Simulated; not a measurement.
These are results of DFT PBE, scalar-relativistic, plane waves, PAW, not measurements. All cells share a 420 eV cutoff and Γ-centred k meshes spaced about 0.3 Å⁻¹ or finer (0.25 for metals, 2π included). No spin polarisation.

Relaxed forms of HfMg2O4:

Cell 1.

```cif
data_structure
_symmetry_space_group_name_H-M 'Cmcm'
_symmetry_Int_Tables_number 63
_cell_length_a 2.9642
_cell_length_b 9.9259
_cell_length_c 9.9162
_cell_angle_alpha 90.000
_cell_angle_beta 90.000
_cell_angle_gamma 90.000
_cell_volume 291.75
loop_
_atom_site_label
_atom_site_type_symbol
_atom_site_symmetry_multiplicity
_atom_site_Wyckoff_symbol
_atom_site_fract_x
_atom_site_fract_y
_atom_site_fract_z
_atom_site_occupancy
Mg1 Mg 8 f 0.00000 0.12609 0.43504 1
Hf1 Hf 4 c 0.50000 0.11937 0.75000 1
O1 O 4 c 0.00000 0.02865 0.25000 1
O2 O 8 f 0.50000 0.28000 0.37759 1
O3 O 4 b 0.50000 0.00000 0.50000 1
```

Cell 2.

```cif
data_structure
_symmetry_space_group_name_H-M 'Imma'
_symmetry_Int_Tables_number 74
_cell_length_a 6.1019
_cell_length_b 6.3136
_cell_length_c 8.7504
_cell_angle_alpha 90.000
_cell_angle_beta 90.000
_cell_angle_gamma 90.000
_cell_volume 337.11
loop_
_atom_site_label
_atom_site_type_symbol
_atom_site_symmetry_multiplicity
_atom_site_Wyckoff_symbol
_atom_site_fract_x
_atom_site_fract_y
_atom_site_fract_z
_atom_site_occupancy
Mg1 Mg 4 e 0.50000 0.25000 0.36450 1
Mg2 Mg 4 d 0.25000 0.75000 0.25000 1
Hf1 Hf 4 b 0.00000 0.00000 0.50000 1
O1 O 8 i 0.23096 0.25000 0.50296 1
O2 O 8 h 0.50000 0.98272 0.23666 1
```

Question: How do gap and energy differ between these forms?

Answer: Gaps on the mesh: 4.27 eV for cell 2, 2.68 eV for cell 1. Lowest in energy is cell 2; cell 1 lies 45 meV/atom higher. The lowest form also has the widest gap. Counting O atoms around Hf and Mg (those within 1.25 times the shortest such distance or 1.15 times the sum of covalent radii; a plus sign parts nearer from farther groups; a slash parts the counts of unlike sites): cell 1 (Cmcm, 10.4 Å³/atom) has Hf 6+2, Mg 6; cell 2 (Imma, 12.0 Å³/atom) has Hf 6, Mg 4/6.

Gaps are read on each cell's k mesh and can be smaller between its points; Kohn–Sham gaps at this level usually fall short of measured ones. Spin–orbit coupling, which can matter for Hf, is left out. With atoms moved at random, cell 2 came back. Cell 1 had no clear such test and can be a saddle point. Some types were kept out of the candidates beforehand, so the set may lack a known form.

Wall times, where recorded: PBE cell relaxation (2 runs, 14 atoms), 4.1 to 5.2 min each on one thread; PBE phonon run, 37 min on 3 threads. They ran on Intel Xeon at 2.7 GHz. Launch command of the longest: `dft run input.yaml --threads 3 --pin off --max-ram 7680MiB --backend cpu --events-out ev --progress --plain --runs-dir out`. Each time covers all that its run computed. The hosts were shared, so the times are rough. The program was a development build.
